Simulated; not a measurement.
Theory: DFT PBE, scalar-relativistic, plane waves, PAW. Settings: cutoff 420 eV, Γ-centred meshes spaced at most about 0.3 Å⁻¹, and about 0.25 Å⁻¹ or finer for metals (2π included), Gaussian smearing. No spin polarisation.

Temperature and zero-point effects are left out.

Compare these two cells of Nb2Te5, each relaxed at this level.

A. Space group Immm (No. 71), orthorhombic, a = 3.682 Å, b = 8.908 Å, c = 11.222 Å. Nb has 8 Te at 2.88–3.02 Å and 2 Nb at 3.68 Å; around Te on a site of symmetry mmm lie 4 Nb at 3.02 Å; around Te on a site of symmetry m lie 3 Nb at 2.88–2.98 Å and 4 Te at 3.13–3.32 Å.

B. Space group P-3m1 (No. 164), trigonal, a = 3.625 Å, c = 17.344 Å. Nb is surrounded by 6 Te at 2.80–2.81 Å; around Te on a site of symmetry 3m lie 3 Nb at 2.81 Å and 10 Te at 3.62–3.88 Å; Te on a second site of symmetry 3m has 3 Nb at 2.80 Å; around Te on a site of symmetry -3m lie 6 Te at 3.62 Å and 6 Te at 3.88 Å.

**Question.** Which would you expect to be lower, and how large is the difference?

**Answer.** They are level within the accuracy (5 meV/atom apart, with B the lower in these runs). A has space group Immm (No. 71), 26.3 Å³/atom and no gap on its mesh; B has space group P-3m1 (No. 164), 28.2 Å³/atom and no gap. Counting Te atoms around Nb (those within 1.25 times the shortest such distance or 1.15 times the sum of covalent radii, 1.27 where that leaves under three), A has Nb 8 and B has Nb 6. Both come from invented guesses. The lowest form computed isn't among them: it has space group P2_1/m (No. 11), 30.8 Å³/atom and lies 71 meV/atom below the best shown.

The k mesh leaves some 4 meV/atom of noise in the energy of each metallic cell. No dispersion correction is applied, so the spacing and binding between layers, chains or molecules are poorly described (P-3m1), and this can change margins and order among such cells. These runs have no spin–orbit coupling, which can matter for Te. Cells relaxed within their symmetry can be saddle points. Some candidate types were left out of the draw beforehand, so a known form may be missing.
